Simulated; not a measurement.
**Calculated N-14 nuclear quadrupole resonance for TaNO**

Cell: a COD entry, ions relaxed with PBE at fixed cell.

Space group P2_1/c (No. 14); a = 4.9900, b = 5.0500, c = 5.2000 Å, β = 99.80°.

```csv
site,Wyckoff,site symmetry,x,y,z
Ta,4e,1,0.2938,0.0456,0.2159
N,4e,1,0.4428,0.7559,0.4798
O,4e,1,0.0621,0.3258,0.3467
```

One atom of each set is listed.

All values are calculated (DFT, PBE, plane waves and PAW, with spin–orbit coupling, 420 eV cutoff, Γ-centred 6×6×6 k-points, Fermi–Dirac smearing 0.02 eV), not measured.

N-14: I = 1, Q = 20.44 mb (year-2017 value). Static lattice, zero field.

**Question.** The simulated lines lie at 0.135, 0.345, 0.480 MHz. What are |C_Q|, η and |V_zz| at N?

**Answer.** For I = 1 the lines are ν± = (3/4)|C_Q|(1 ± η/3) and ν₀ = |C_Q|η/2. Here |C_Q| = 0.550 MHz, η = 0.49 and |V_zz| = 1.11 × 10²¹ V/m². The calculation gives V_zz positive; the lines don't show the sign. The site has 4 Ta at 2.06–2.17 Å.

Hardware: 4 threads of Arm Neoverse V1 (aarch64; 8 cores open to the job, memory cap 8.0 GiB, no GPU), a shared host with a load of 0.5 a core. Wall time 2 min, CPU time 7.6 min, peak memory 2.3 GiB.
